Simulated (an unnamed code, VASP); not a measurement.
# Si31O64 (V_Si): VASP beside the unnamed code, part 2 of 2

One calculation is typed for both programs; each brings its own data sets. How far apart do they land? Of the first pair: The structure shown is the start of the unnamed-code relaxation below; VASP solves that cell, so the two are compared at the walk's first step.

VASP 6.6.1 and the unnamed code.

So far: Starting point; the unnamed code: relaxation, r2SCAN.

### Step 3. VASP: single point, r2SCAN, start cell, pair 1

Level of this step: r2SCAN, spin-polarised from a ferromagnetic start; plane waves and PAW (Si, O) (VASP).

The same cell, functional and mesh now go to VASP, with its own data sets.

Lines of VASP's logs that name or quote its potential files are left out.

File INCAR:

```
SYSTEM = Si31O64
PREC = Accurate
ENCUT = 580
EDIFF = 1E-06
NELM = 200
ISMEAR = 0
SIGMA = 0.01
LREAL = Auto
ALGO = Normal
METAGGA = R2SCAN
LASPH = .TRUE.
NELECT = 511
NBANDS = 328
ISPIN = 2
MAGMOM = -0 -0 -0 -0 -0 -0 -0 -0 -0 -0 -0 -0 -0 -0 -0 -0 -0 -0 -0 -0 -0 -0 -0 -0 -0 -0 -0 -0 -0 -0 -0 0 0 0 0 0 0.01 0 0.01 0 0.02 0 0.01 0 0.08 0 0.08 0.02 0.01 0 0 0 0.01 0.01 0.01 0 0 0.02 0.01 0.01 0 0.01 0.01 0.02 0.01 0 0 0.01 0.01 0 0.01 0 0 0.02 0.01 0.01 0.01 0.01 0 0.01 0.01 0.07 0.02 0.09 0 0.09 0 0.07 0 0.01 0 0.01 0 0.01 0
LORBIT = 11
LWAVE = .FALSE.
LCHARG = .FALSE.
ISIF = 2
ISYM = 0
NUPDOWN = 1
GGA_COMPAT = .FALSE.
LMIXTAU = .TRUE.
NCORE = 2
```

File POSCAR:

```
Si31O64
1.0
    0.0000000000      8.3695907132      5.3368094992
    8.3695907132      0.0000000000      5.3368094992
    8.3695907132      8.3695907132      0.0000000000
Si O
31 64
Direct
    0.0062531418      0.9998407613      0.9968308800
    0.2450613428      0.2526911066      0.2526284658
[... 1 atom line left out ...]
    0.3722322909      0.3707872979      0.3812135126
[... 1 atom line left out ...]
    0.2530560075      0.2495448442      0.7450407078
[... 1 atom line left out ...]
    0.3812079125      0.3745747327      0.8718929092
[... 1 atom line left out ...]
    0.2509310362      0.7464155996      0.2546905820
[... 1 atom line left out ...]
    0.3769189351      0.8693029885      0.3775540393
[... 2 atom lines left out ...]
    0.1262227470      0.6190955936      0.6281712510
[... 2 atom lines left out ...]
    0.7461131845      0.2526792590      0.2480019742
[... 1 atom line left out ...]
    0.8767738667      0.3792494186      0.3689988787
[... 1 atom line left out ...]
    0.7447788304      0.2487827725      0.7555450720
    0.6257111574      0.1245927462      0.6290328749
[... 2 atom lines left out ...]
    0.7487518262      0.7482772510      0.2554846159
    0.6229717214      0.6188721183      0.1287326589
[... 2 atom lines left out ...]
    0.6296259701      0.6259417995      0.6250707480
[... 10 atom lines left out ...]
    0.2536900587      0.2545533029      0.9008904137
[... 1 atom line left out ...]
    0.2488578739      0.2558594110      0.5956216523
[... 1 atom line left out ...]
    0.2748191540      0.4662322177      0.6296265064
    0.2188359707      0.0308797069      0.8781431188
    0.4751371366      0.2786223897      0.6267613094
    0.9938102548      0.4982515286      0.1573412224
    0.2461912689      0.7449973806      0.4061517413
[... 4 atom lines left out ...]
    0.2189637582      0.5232358651      0.3767468531
    0.4693987344      0.7817058817      0.1272716610
    0.0037108298      0.4953931762      0.6528789831
[... 2 atom lines left out ...]
    0.2472660259      0.7514808847      0.5939576661
[... 2 atom lines left out ...]
    0.2204947865      0.5220689120      0.8775040661
    0.4692824532      0.7819169762      0.6217757972
    0.5058499741      0.9990563750      0.1517868434
    0.7486477564      0.2517272805      0.4067941680
    0.5048168909      0.9967674359      0.3450904993
[... 1 atom line left out ...]
    0.5266809839      0.2157285026      0.3782920619
    0.7761276931      0.4736793313      0.1289040175
[... 2 atom lines left out ...]
    0.4954044125      0.9965533762      0.6549832624
[... 2 atom lines left out ...]
    0.7503206544      0.2486312476      0.6015842819
    0.5311594675      0.2269073139      0.8690278775
    0.7776519029      0.4767218950      0.6255083474
[... 2 atom lines left out ...]
    0.5056194058      0.5032601506      0.1479610604
    0.7520415819      0.7559179961      0.3979729564
    0.4942471579      0.4969100121      0.3509512804
    0.7442392020      0.7512567495      0.1003872848
    0.5248574774      0.7180384890      0.3758213321
    0.7742570120      0.9765684580      0.1245262449
    0.7276749342      0.5262898178      0.3738110662
    0.9686845228      0.7772445761      0.1306363777
    0.4996815069      0.4965968877      0.6513557816
[... 1 atom line left out ...]
    0.4983009930      0.5031460328      0.8496233424
[... 4 atom lines left out ...]
    0.9776051497      0.7766202918      0.6241734150
```

File KPOINTS:

```
Points of the shifted mesh
1
Reciprocal
 0.2500000000  0.2500000000  0.2500000000 1
```

PAW data sets: Si and O (PBE family, release 64).

Command:

```sh
> mpirun -np 8 vasp_std
```

Numbers of over 12 decimals in the logs are rounded to 6 here.

Log:

```text
[banner, memory and clock lines left out]
running    8 mpi-ranks, on    1 nodes
[...]
|                                                                             |
|               ----> ADVICE to this user running VASP <----                  |
|                                                                             |
|     You enforced a specific xc type in the INCAR file but a different       |
|     [... a line on the potential file left out ...]
|     I HOPE YOU KNOW WHAT YOU ARE DOING!                                     |
|                                                                             |

 LDA part: xc-table for (None), standard interpolation
 POSCAR, INCAR and KPOINTS ok, starting setup
[...]
entering main loop
       N       E                     dE             d eps       ncg     rms          rms(c)
DAV:   1     0.284982089420E+04    0.28498E+04   -0.31364E+05  1312   0.172E+03
DAV:   2    -0.924640600411E+03   -0.37745E+04   -0.36824E+04  1552   0.371E+02
DAV:   3    -0.111775211950E+04   -0.19311E+03   -0.19177E+03  1584   0.845E+01
DAV:   4    -0.112013131602E+04   -0.23792E+01   -0.23702E+01  1544   0.102E+01
DAV:   5    -0.112016699034E+04   -0.35674E-01   -0.35618E-01  1544   0.114E+00BRMIX: very serious problems
 the old and the new charge density differ
 old charge density:   508.00000 new  511.00000
    0.717E+01
DAV:   6    -0.959429897563E+03    0.16074E+03   -0.19715E+02  1488   0.239E+01    0.380E+01
DAV:   7    -0.884697738883E+03    0.74732E+02   -0.29352E+01  1536   0.134E+01    0.141E+01
DAV:   8    -0.930300851117E+03   -0.45603E+02   -0.23267E+01  1472   0.991E+00    0.810E+00
DAV:   9    -0.883472184599E+03    0.46829E+02   -0.13311E+01  1408   0.742E+00    0.292E+00
[...]
DAV:  21    -0.887851746254E+03   -0.18388E-04   -0.23821E-05  1432   0.773E-03    0.628E-03
DAV:  22    -0.887851764633E+03   -0.18379E-04   -0.54744E-06  1224   0.584E-03    0.381E-03
DAV:  23    -0.887851765166E+03   -0.53355E-06   -0.17829E-06   920   0.362E-03
   1 F= -.88785177E+03 E0= -.88785177E+03  d E =-.241915E-13  mag=     1.0000
```

From OUTCAR (step 3):

```text
  Total       47.2477223     50.1283734     48.2286511      7.2111110      1.3363695     -0.7410439
  in kB      101.2444723    107.4172568    103.3464492     15.4522819      2.8636307     -1.5879410
  external PRESSURE =     104.0027261 kB  Pullay stress =       0.0000000 kB

 POSITION                                       TOTAL-FORCE (eV/Angst)
 -----------------------------------------------------------------------------------
     16.71132      8.39540      5.36933         2.135195     -0.972023     -1.827462
      4.22932      4.16546      2.65641        -1.026987      0.161515      0.232896
      2.11328      2.12784      1.36262        -1.501987     -2.060759     -0.237862
      6.29394      6.30603      3.96535         2.096085      1.696133      3.525709
     12.51054      4.20728      5.32834         1.074210     -0.464429     -0.439838
      8.32427      8.35366      2.68228         1.984368      0.525133      6.247459
      6.23067      6.29450      1.32821         2.253609      0.146269      0.594811
     10.43242     10.48794      4.03347        -1.420321     -2.840979      1.436175
      4.17244      8.33553      7.97075        -0.208577      1.550804      0.929802
      8.37885      4.23185      5.32265         0.536681      0.272551     -0.281180
      6.30623      2.06887      4.03582         0.115861      0.053517     -2.365515
[...]
9.15516      7.53831      6.63310         1.859276     -1.142046      2.709433
      9.21571      7.52245      9.34382        -1.397910      1.328551      0.931830
[...]
-----------------------------------------------------------------------------------
    total drift:                               -0.011961     -0.005770     -0.027088

  FREE ENERGIE OF THE ION-ELECTRON SYSTEM (eV)
  ---------------------------------------------------
  free  energy   TOTEN  =      -887.8517651661 eV

  energy  without entropy=     -887.8517651661  energy(sigma->0) =     -887.85176517

 magnetization (x)
# of ion       s       p       d       tot
------------------------------------------
    1       -0.000  -0.000   0.000  -0.000
    2       -0.000  -0.000   0.000  -0.000
    3       -0.000  -0.000   0.000  -0.000
    4       -0.000  -0.000   0.000  -0.001
    5       -0.000  -0.000   0.000  -0.000
    6       -0.001  -0.003   0.000  -0.004
    7       -0.000  -0.000   0.000  -0.000
    8       -0.001  -0.002   0.000  -0.004
    9       -0.000  -0.000   0.000  -0.000
   10       -0.000  -0.000   0.000  -0.000
   11       -0.000  -0.000   0.000  -0.000
   12       -0.001  -0.001   0.000  -0.002
   13       -0.000   0.000   0.000   0.000
[...]
--------------------------------------------------
tot          0.004   0.854   0.000   0.858

[... 3 further parts left out ...]
[key lines of the parts left out:]
E-fermi :   9.3047
```

The run ends at a pressure of 10.40 GPa, with forces up to 6.6 eV/Å.

### Step 4. Differences

Known differences besides the potentials themselves: VASP starts from the moments at which the unnamed code ended; VASP keeps PBE cores, the unnamed code makes them for the functional; fixed occupations in the unnamed code, narrow Gaussian smearing in VASP; the cutoff is 500 eV in the unnamed code and 580 eV in VASP (PREC = Accurate, projectors in real space). Total energies have different zeros and are not compared.

Forces on 9 of the 95 atoms, those with the largest forces and the largest differences (eV/Å; atoms numbered as in POSCAR):

```csv
atom,"unnamed code x, y, z","VASP x, y, z"
Si4,"2.120, 1.720, 3.548","2.096, 1.696, 3.526"
Si6,"1.987, 0.527, 6.256","1.984, 0.525, 6.247"
Si15,"-3.445, 2.438, 1.031","-3.424, 2.431, 1.053"
Si20,"4.194, -1.318, -2.034","4.186, -1.261, -2.077"
Si23,"2.880, -3.285, 1.488","2.853, -3.273, 1.484"
Si26,"-0.225, -1.195, -5.984","-0.219, -1.200, -5.991"
Si30,"-3.216, -2.841, -3.657","-3.205, -2.873, -3.648"
O82,"-3.043, -2.593, 0.254","-2.993, -2.544, 0.268"
O88,"3.075, 2.615, 1.177","3.028, 2.564, 1.203"
```

The forces differ by 19 meV/Å r.m.s., which is 1.4 % of the r.m.s. force of 1.437 eV/Å (both taken over all components). Moments aren't recorded for both runs of this pair, so they may hold unlike magnetic states. The cell carries a charge of -3 e against a uniform background, so its pressure also hangs on how the neutralising background is counted, and in a defect's cell a gap may be the spacing between its levels.

### Step 5. The unnamed code: relaxation, r2SCAN

This run makes the geometry at which the two programs are then compared.

The structure compared here is the end of the unnamed-code relaxation.

This is the run of step 2 again, met here at its other cell.

### Step 6. VASP: single point, r2SCAN, relaxed atoms in a fixed cell, pair 2

The same cell, functional and mesh now go to VASP, with its own data sets.

INCAR is that of step 3.

File POSCAR:

```
Si31O64
1.0
    0.0000000000      8.3695907100      5.3368095000
    8.3695907100      0.0000000000      5.3368095000
    8.3695907100      8.3695907100      0.0000000000
Si O
31 64
Direct
    0.9996668247      0.9995196448      0.0007607621
    0.2491512274      0.2490199415      0.2513162357
[... 1 atom line left out ...]
    0.3779808992      0.3778589596      0.3744072963
[... 1 atom line left out ...]
    0.2618789510      0.2617506244      0.7383861065
[... 1 atom line left out ...]
    0.3781417960      0.3780104418      0.8702892091
[... 1 atom line left out ...]
    0.2499455517      0.7490488348      0.2524885294
[... 1 atom line left out ...]
    0.3822856658      0.8679556578      0.3755688600
[... 1 atom line left out ...]
    0.2501129385      0.7492370431      0.7490570938
    0.1312538581      0.6168836547      0.6259608694
[... 2 atom lines left out ...]
    0.7491710698      0.2498359013      0.2524914689
[... 1 atom line left out ...]
    0.8680962836      0.3821385285      0.3755873341
[... 1 atom line left out ...]
    0.7493603082      0.2499968357      0.7490626242
    0.6170036794      0.1311172430      0.6259604055
[... 2 atom lines left out ...]
    0.7374762644      0.7373327299      0.2631269401
    0.6211572473      0.6210322140      0.1312913945
[... 2 atom lines left out ...]
    0.6213318434      0.6212277081      0.6271388153
[... 10 atom lines left out ...]
    0.2498722872      0.2497490000      0.9051614812
[... 1 atom line left out ...]
    0.2498398483      0.2496939300      0.5959510812
    0.0269588355      0.2204076622      0.8766338676
    0.2601644344      0.4680553993      0.6366260193
    0.2205534799      0.0268071804      0.8766403098
    0.4681840709      0.2600128168      0.6366722615
    0.0044118369      0.4983840397      0.1507938019
    0.2487110352      0.7506023205      0.4033817715
[... 4 atom lines left out ...]
    0.2203154418      0.5286050702      0.3759053758
    0.4707278572      0.7788752293      0.1252457104
[... 2 atom lines left out ...]
    0.9948666151      0.5006774151      0.8507731889
    0.2486127774      0.7504480940      0.5981556696
[... 2 atom lines left out ...]
    0.2202899023      0.5284529093      0.8763257569
    0.4705797648      0.7788610678      0.6256500280
    0.4985193193      0.0042856100      0.1507867913
    0.7507166827      0.2485851666      0.4033841334
[... 2 atom lines left out ...]
    0.5287314345      0.2201771503      0.3758947833
    0.7790212059      0.4706034770      0.1252211735
[... 5 atom lines left out ...]
    0.7505783675      0.2484799446      0.5981653699
    0.5285773184      0.2201491227      0.8763438211
    0.7789942899      0.4704534650      0.6256576218
[... 2 atom lines left out ...]
    0.4996185674      0.4995214336      0.1484960250
    0.7494844343      0.7493349545      0.4056050773
    0.4995320038      0.4993730656      0.3400493117
    0.7494416890      0.7493180312      0.0963863462
    0.5311327147      0.7390035613      0.3649253105
    0.7787763051      0.9722292509      0.1249249655
    0.7391563027      0.5309755084      0.3649049944
    0.9723626554      0.7786350896      0.1249227460
    0.4997960105      0.4996576467      0.6614765765
[... 1 atom line left out ...]
    0.4996596645      0.4995635035      0.8530503997
[... 4 atom lines left out ...]
    0.9718449999      0.7776447087      0.6256436589
```

KPOINTS is that of step 3.

Command:

```sh
> mpirun -np 8 vasp_std
```

Log:

```text
[banner, memory and clock lines left out]
running    8 mpi-ranks, on    1 nodes
[...]
[... a notice as in an earlier step ...]

 LDA part: xc-table for (None), standard interpolation
 POSCAR, INCAR and KPOINTS ok, starting setup
[...]
entering main loop
       N       E                     dE             d eps       ncg     rms          rms(c)
DAV:   1     0.285697570653E+04    0.28570E+04   -0.31373E+05  1312   0.172E+03
DAV:   2    -0.929577275203E+03   -0.37866E+04   -0.36964E+04  1544   0.372E+02
DAV:   3    -0.112204566507E+04   -0.19247E+03   -0.19114E+03  1584   0.840E+01
DAV:   4    -0.112441964539E+04   -0.23740E+01   -0.23650E+01  1552   0.102E+01
DAV:   5    -0.112445504839E+04   -0.35403E-01   -0.35350E-01  1544   0.114E+00BRMIX: very serious problems
 the old and the new charge density differ
 old charge density:   508.00000 new  511.00000
    0.721E+01
DAV:   6    -0.965030828294E+03    0.15942E+03   -0.19446E+02  1496   0.238E+01    0.383E+01
DAV:   7    -0.890785798170E+03    0.74245E+02   -0.30537E+01  1504   0.133E+01    0.140E+01
DAV:   8    -0.935529024767E+03   -0.44743E+02   -0.22776E+01  1464   0.971E+00    0.801E+00
DAV:   9    -0.889265252889E+03    0.46264E+02   -0.13665E+01  1432   0.737E+00    0.242E+00
[...]
DAV:  21    -0.894183562889E+03   -0.10448E-04   -0.98558E-06  1376   0.970E-03    0.318E-03
DAV:  22    -0.894183568903E+03   -0.60135E-05   -0.14489E-06   872   0.387E-03    0.259E-03
DAV:  23    -0.894183568776E+03    0.12705E-06   -0.27431E-07   800   0.121E-03
   1 F= -.89418357E+03 E0= -.89418357E+03  d E =-.275876E-43  mag=     1.0000
```

OUTCAR, selected parts (step 6):

```text
  Total       52.0643893     52.0487347     43.7427833      3.2821919      0.5448452      0.5426045
  in kB      111.5658358    111.5322904     93.7339368      7.0332234      1.1675180      1.1627164
  external PRESSURE =     105.6106877 kB  Pullay stress =       0.0000000 kB

 POSITION                                       TOTAL-FORCE (eV/Angst)
 -----------------------------------------------------------------------------------
      8.37194      8.37317     10.66928         0.001357     -0.000168      0.002062
      4.18761      4.18871      2.65864        -0.000876     -0.001759      0.014808
      2.09350      2.09468      1.34070         0.000461     -0.000664     -0.004728
      6.29616      6.29718      4.03377        -0.014045     -0.012156     -0.056394
     12.55684     12.55795     10.66918        -0.000383     -0.000179      0.001870
      8.37074      8.37181      2.79451        -0.002596     -0.000751     -0.001184
      6.28143      6.28262      1.34062         0.001454     -0.000415     -0.006881
     10.44776     10.44886      4.03544         0.002114      0.003387     -0.051043
      4.18714      8.37307      8.00080         0.001359      0.001026      0.000095
      8.38246      4.20517      5.33144         0.005631      0.004727      0.001079
      6.29467      2.08445      3.99740        -0.009788      0.014830     -0.007090
[...]
9.23943      7.49964      6.77848        -0.004699     -0.006956      0.007668
      9.18273      7.56361      9.34478         0.002884     -0.004142     -0.011725
[...]
-----------------------------------------------------------------------------------
    total drift:                               -0.001907     -0.003454      0.008195

  FREE ENERGIE OF THE ION-ELECTRON SYSTEM (eV)
  ---------------------------------------------------
  free  energy   TOTEN  =      -894.1835687755 eV

  energy  without entropy=     -894.1835687755  energy(sigma->0) =     -894.18356878

 magnetization (x)
# of ion       s       p       d       tot
------------------------------------------
    1       -0.000  -0.000   0.000  -0.000
    2       -0.000  -0.000   0.000  -0.000
    3       -0.000  -0.000   0.000  -0.001
    4       -0.001  -0.001   0.000  -0.002
    5       -0.000  -0.000   0.000  -0.000
    6       -0.001  -0.002   0.000  -0.004
    7       -0.000  -0.000   0.000  -0.000
    8       -0.001  -0.001   0.000  -0.002
    9       -0.000  -0.001   0.000  -0.001
   10       -0.000  -0.000   0.000  -0.001
   11       -0.000  -0.000   0.000  -0.001
   12       -0.001  -0.002   0.000  -0.002
   13       -0.000  -0.000   0.000  -0.000
[...]
--------------------------------------------------
tot          0.006   0.893   0.000   0.899

[... 1 part as in an earlier step ...]

[... 2 further parts left out ...]
[key lines of the parts left out:]
E-fermi :   7.6761
```

The run ends at a pressure of 10.56 GPa, with forces up to 0.073 eV/Å.

### Step 7. Comparison

What differs besides the data sets and the points named for the pairs above, as far as they apply: site moments are counted in spheres of each program's own size. Total energies have different zeros and are not compared.

The two programs side by side:

```csv
quantity,unnamed code,VASP,difference
"total moment, fixed by the input (μB)",1.00,1.00,0.00
moment on O84 (μB),0.09,0.09,-0.01
moment on O86 (μB),0.09,0.09,-0.01
moment on O47 (μB),0.09,0.09,-0.01
moment on O45 (μB),0.09,0.09,-0.01
moment on O88 (μB),0.07,0.08,-0.01
moment on O82 (μB),0.07,0.08,-0.01
```

The largest component of a force difference here is 57 meV/Å. The cell carries a charge of -3 e against a uniform background, so its pressure also hangs on how the neutralising background is counted, and in a defect's cell a gap may be the spacing between its levels.

### Step 8. What came out

```json
{
  "r.m.s. force difference (single point, r2SCAN, start cell, pair 1)": "1.4 % of the r.m.s. force",
  "r.m.s. force difference (single point, r2SCAN, relaxed atoms in a fixed cell, pair 2)": "16 meV/Å"
}
```

The r.m.s. force difference is 16 meV/Å (single point, r2SCAN, relaxed atoms in a fixed cell, pair 2), beyond the 12 meV/Å picked in this series as the mark of a large difference. What causes the difference of the single point, r2SCAN, relaxed atoms in a fixed cell, pair 2 pair stays open here. Such differences can come from data sets, numerical settings and the points named under the comparisons, not from the functional's error against experiment.

[Lines on the potential files, build, host, timing and source positions are cut from VASP's logs without a mark.]

[Logs are printed without paths, hosts, clocks, repeated set-up lines and the standing remarks that a program may print on its own settings, such as how far it seeks lower states.]

[Hosts, paths, dates, database ids (printed as entryN), source tags and the programs' standing remarks are cut or masked in the printed files.]

[VASP runs that did not converge can be left out without a line of their own.]
